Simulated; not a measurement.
# BiOs3: from a trial structure to a relaxed crystal

The calculation used DFT PBE, scalar-relativistic, plane waves, PAW. Cutoff 420 eV, Γ-centred k mesh, Gaussian smearing, no spin polarisation in the final step.

The start puts BiOs3 on the Li3N structure type (P6/mmm, No. 191), with Bi in place of N, Os in place of Li, at a guessed volume.

```
CELL_PARAMETERS angstrom
4.32606 0.00000 0.00000
-2.16303 3.74648 0.00000
0.00000 0.00000 4.56571
ATOMIC_POSITIONS crystal
Bi 0.00000 0.00000 0.00000
Os 0.00000 0.00000 0.50000
Os 0.33333 0.66667 0.00000
Os 0.66667 0.33333 0.00000
```

Steps on the 6×6×4 mesh (4 atoms). 7 of 8 steps are shown, and the free energy counts from the last. Trial steps that were taken back and renewals of the plane-wave basis can be among the rows.

```csv
step,ΔF (meV/atom),V (Å³/atom),P (GPa)
1,847.6,18.50,62.59
2,186.1,21.15,21.99
3,29.2,22.94,6.30
4,8.0,24.04,-0.37
6,0.3,23.97,0.63
7,0.0,24.09,0.05
8,0.0,24.09,0.05
```

A final relaxation ran on a 12×12×10 mesh. The relaxed crystal, P6/mmm (No. 191):

```
Bi Os
1.0
     4.67130    0.00000    0.00000
    -2.33565    4.04547    0.00000
     0.00000    0.00000    5.10501
Bi Os
1 3
Direct
  0.00000 0.00000 0.00000
  0.00000 0.00000 0.50000
  0.33333 0.66667 0.00000
  0.66667 0.33333 0.00000
```

For BiOs3, the volume per atom is 24.12 Å³. The density is 13.42 g/cm³, the energy over the elements is 2.95 eV/atom and the gap on the 12×12×10 mesh is 0 eV (a metal).

Formation energies are uncorrected and refer to the elements' standard structures at the same level.

The final run used a 12×12×10 mesh on its 4-atom cell and 0.10 eV smearing. For metals, differences of a few meV/atom aren't resolved. Spin–orbit coupling is left out.

A structure relaxed within its symmetry needn't be a true minimum.

Cost: 3 runs of about 3.8 core-minutes in all, on Intel Xeon Processor @ 2.70GHz (shared hosts).